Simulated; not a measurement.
Theory: DFT PBE, scalar-relativistic, plane waves, PAW. Settings: cutoff 420 eV, Γ-centred meshes spaced at most about 0.3 Å⁻¹, and about 0.25 Å⁻¹ or finer for metals (2π included), Gaussian smearing. No spin polarisation.

These are static total energies at zero pressure.

**Question.** Order these relaxed structures of Si2Sb2Se by energy, lowest first, with the energy over the lowest of them.
A. Space group P4/mmm (No. 123), tetragonal, a = 5.424 Å, c = 4.960 Å. Si on its first site has 4 Sb at 2.71 Å; Si on its second site is surrounded by 2 Se at 2.48 Å and 4 Sb at 2.71 Å; Sb is surrounded by 4 Si at 2.71 Å; around Se lie 2 Si at 2.48 Å.
B. Space group I4/mmm (No. 139), tetragonal, a = 3.704 Å, c = 16.093 Å. Around Si lie 4 Si at 2.62 Å and 4 Sb at 2.94 Å; Sb is surrounded by 4 Si at 2.94 Å, 4 Se at 3.14 Å, 1 Sb at 3.48 Å and 4 Sb at 3.70 Å; around Se lie 8 Sb at 3.14 Å and 4 Se at 3.70 Å.
C. Space group P6/mmm (No. 191), hexagonal, a = 4.978 Å, c = 5.608 Å. Si is surrounded by 2 Sb at 2.80 Å, 3 Si at 2.87 Å and 3 Se at 2.87 Å; Sb has 2 Si at 2.80 Å and 3 Sb at 2.87 Å; Se has 6 Si at 2.87 Å.

**Answer.** B (0 meV/atom), C (39 meV/atom), A (276 meV/atom). Counting Sb or Si atoms around Se (for each partner element, those within 1.25 times its shortest distance or 1.15 times the sum of covalent radii, where it is the nearest in units of that sum or under 1.3; the shortest distance is added where it exceeds 1.18 times the sum of covalent radii): B has Se 8 from 3.1 Å; C has Se 6 from 2.9 Å; A has Se 2. C holds Sb–Sb nets (shortest 2.87 Å) (bonds between like non-metal atoms; other contacts aren't counted). All come from invented guesses. The lowest form computed isn't among them: it has space group P-3m1 (No. 164), 22.7 Å³/atom and lies 69 meV/atom below the best shown. Even the lowest of the cells shown lies +0.29 eV/atom against the elements.

Spin–orbit coupling, which can matter for Sb, is left out. Cells relaxed within their symmetry can be saddle points. Some structure types and database cells were kept out of the candidates from the start, so a known form may be missing.
